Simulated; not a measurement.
Input and command of a plane-wave DFT calculation:

```yaml
crystal:
  lattice:
    - [4.4203418005, 0.0, 0.0]
    - [0.0, 4.4203418005, 0.0]
    - [0.0, 0.0, 4.4757345549]
  atoms:
    - { symbol: Sc, position: [0.5, 0.5, 0.975] }
    - { symbol: Sc, position: [0.0, 0.5, 0.485] }
    - { symbol: Sc, position: [0.5, 0.0, 0.485] }
    - { symbol: In, position: [0.0, 0.0, 0.0] }
    - { symbol: C, position: [0.5, 0.5, 0.515], spin: 1.0 }
basis:
  ecutwfc: 420
kpoints:
  mp_grid: { grid: [4, 4, 4] }
hamiltonian:
  xc: pbe
scf:
  occupations: { method: gaussian, width: 0.1 }
  lower_state_search: "off"
output:
  forces: true
  stress: true
  eigenvalues: true
  populations: true
magnetization:
  spin_polarized: true
```

```bash
dft run input.yaml --threads 1 --pin off --max-ram 2560MiB --backend cpu --events-out ev --progress --plain --runs-dir out
```

Processor: Arm Neoverse V2, 1 thread, on a host shared with other jobs.

Task: Estimate time, memory and problem size.

Result: About 14 s on 1 thread of Arm Neoverse V2, on a shared host, peak memory 0.36 GiB. It solves 31 bands at 18 k points (the mesh reduced by the symmetry that the task leaves, which can be less than the crystal's) with about 1743 plane waves, in 14 SCF iterations.
